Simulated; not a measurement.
The elements of this relaxed trial crystal are hidden behind letters.

```
lattice vectors (Å)
   4.3867    0.0000    0.0000
  -2.1934    3.7990    0.0000
   0.0000    0.0000   14.4493
fractional positions
X 0.6667 0.3333 0.2502
X 0.3333 0.6667 0.9999
X 0.3333 0.6667 0.5003
Z 0.6667 0.3333 0.7506
Q 0.6667 0.3333 0.4373
Q 0.6667 0.3333 0.9373
Q 0.3333 0.6667 0.1871
Q 0.3333 0.6667 0.6875
```

Theory: DFT PBE, scalar-relativistic, plane waves, PAW. The final run on the 8-atom cell used 420 eV, a Γ-centred 12×12×4 mesh, 0.02 eV smearing and no spin polarisation.

```
Space group                                : P3m1 (No. 156)
Conventional cell                          : a = 4.387 Å, c = 14.449 Å
Volume per atom                            : 30.10 Å³
Density                                    : 4.40 g/cm³
Energy over the elements                   : −0.162 eV/atom
Gap on the 12×12×4 mesh of the 8-atom cell : 0.39 eV
```

Energies are uncorrected and count from the elements' standard states at the same level.

Q: X is a p-block element of period 3, Z is a p-block element of period 4 and Q is a p-block element of period 5. Which elements are they?

A: X = Al, Z = Ga, Q = Sb, so the formula is Al3GaSb4. Density times volume gives a mean mass of 4.40 × 30.10/1.6605 = 79.8 u per atom, and this set has 79.7 u. Around Al on its first site lie 4 Sb at 2.69–2.70 Å; around Ga lie 4 Sb at 2.69–2.70 Å; Sb on its first site has 4 Al at 2.69–2.70 Å; 5 more sites not described. Other sets within the hints have nearly the same mass, so mass alone doesn't settle it; this one was computed.

These runs have no spin–orbit coupling, which can matter for Sb. Kohn–Sham gaps at this level usually fall short of measured ones. The missing spin–orbit coupling can work the other way here. A structure relaxed within its symmetry needn't be a true minimum.

Wall-clock times with 8 atoms in the input, where recorded: PBE single point, 16 s; PBE cell relaxation (2 runs), 3.1 to 8.7 min each. They ran on one thread of Intel Xeon at 2.5 GHz (Skylake/Cascade Lake). Launch command: `dft run input.yaml --threads 1 --pin off --max-ram 2560MiB --backend cpu --events-out ev --progress --plain --runs-dir out`. This isn't a like-for-like benchmark. The hosts were shared, and the program was a development build.
